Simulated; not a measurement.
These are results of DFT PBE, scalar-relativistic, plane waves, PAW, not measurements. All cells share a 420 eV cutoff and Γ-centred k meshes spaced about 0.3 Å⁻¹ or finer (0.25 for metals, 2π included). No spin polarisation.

Temperature and zero-point effects are left out.

Compare these two cells of Si₆B, each relaxed at this level.

1.

```
CELL_PARAMETERS angstrom
4.88322 2.81933 3.02458
-4.88322 2.81933 3.02458
0.00000 -5.63866 3.02458
ATOMIC_POSITIONS crystal
Si 0.40063 0.14386 0.02220
Si 0.59937 0.85614 0.97780
Si 0.60491 0.74144 0.31050
Si 0.39509 0.25856 0.68949
Si 0.02220 0.40063 0.14386
Si 0.97780 0.59937 0.85614
Si 0.68949 0.39509 0.25856
Si 0.31050 0.60491 0.74144
Si 0.14386 0.02220 0.40063
Si 0.85614 0.97780 0.59937
Si 0.25856 0.68949 0.39509
Si 0.74144 0.31050 0.60491
B 0.09697 0.09697 0.09697
B 0.90303 0.90303 0.90303
```

2.

```
CELL_PARAMETERS angstrom
1.86244 1.07528 21.44956
-1.86244 1.07528 21.44956
0.00000 -2.15057 21.44956
ATOMIC_POSITIONS crystal
Si 0.15999 0.15999 0.15999
Si 0.12332 0.12332 0.12332
Si 0.68932 0.68932 0.68932
Si 0.72624 0.72624 0.72624
Si 0.44323 0.44323 0.44323
Si 0.40659 0.40659 0.40659
Si 0.84001 0.84001 0.84001
Si 0.87668 0.87668 0.87668
Si 0.31068 0.31068 0.31068
Si 0.27376 0.27376 0.27376
Si 0.55677 0.55677 0.55677
Si 0.59341 0.59341 0.59341
B 0.01314 0.01314 0.01314
B 0.98686 0.98686 0.98686
```

**Question.** Which is lower in energy, and by how much?

**Answer.** Cell 1 is lower, by 72 meV/atom. Cell 1 has Si and B ordered on diamond sites, space group R-3 (No. 148), 17.8 Å³/atom and no gap on its mesh; cell 2 has Si and B ordered on diamond sites, space group R-3m (No. 166), 18.4 Å³/atom and no gap. Cell 1 holds Si–Si bonds in all directions (shortest 2.35 Å) and B–B pairs (shortest 1.76 Å); cell 2 holds Si–Si nets (shortest 2.32 Å) and B–B pairs (shortest 1.69 Å). The denser one is the lower, and pressure would at first widen the difference. Even the lower one lies +0.13 eV/atom against the reference forms of the elements (uncorrected), so neither is stable at this level. In cell 1, Si on its first site is surrounded by 1 B at 2.06 Å and 3 Si at 2.36–2.41 Å; Si on its second site is surrounded by 4 Si at 2.35–2.36 Å; B is surrounded by 1 B at 1.76 Å and 3 Si at 2.06 Å. In cell 2, around Si on its first site lie 4 Si at 2.32–2.36 Å; around Si on its second site lie 4 Si at 2.32–2.36 Å; B is surrounded by 1 B at 1.69 Å and 3 Si at 2.24 Å; 4 more sites not described. Both come from trial cells of a structure search.

With atoms moved at random, cell 1 came back. Cell 2 had no clear such test and can be a saddle point.

Wall times, where recorded: PBE cell relaxation (2 runs, 14 atoms), 41 s to 4.1 min each on one thread; PBE phonon run, 2.4 min on 3 threads. They ran on AMD EPYC 9R45 (Zen 5). Launch command of the longest: `dft run input.yaml --threads 1 --pin off --max-ram 2560MiB --backend cpu --events-out ev --progress --plain --runs-dir out`. Each time covers all that its run computed. The hosts were shared, so the times are rough. The program was a development build.
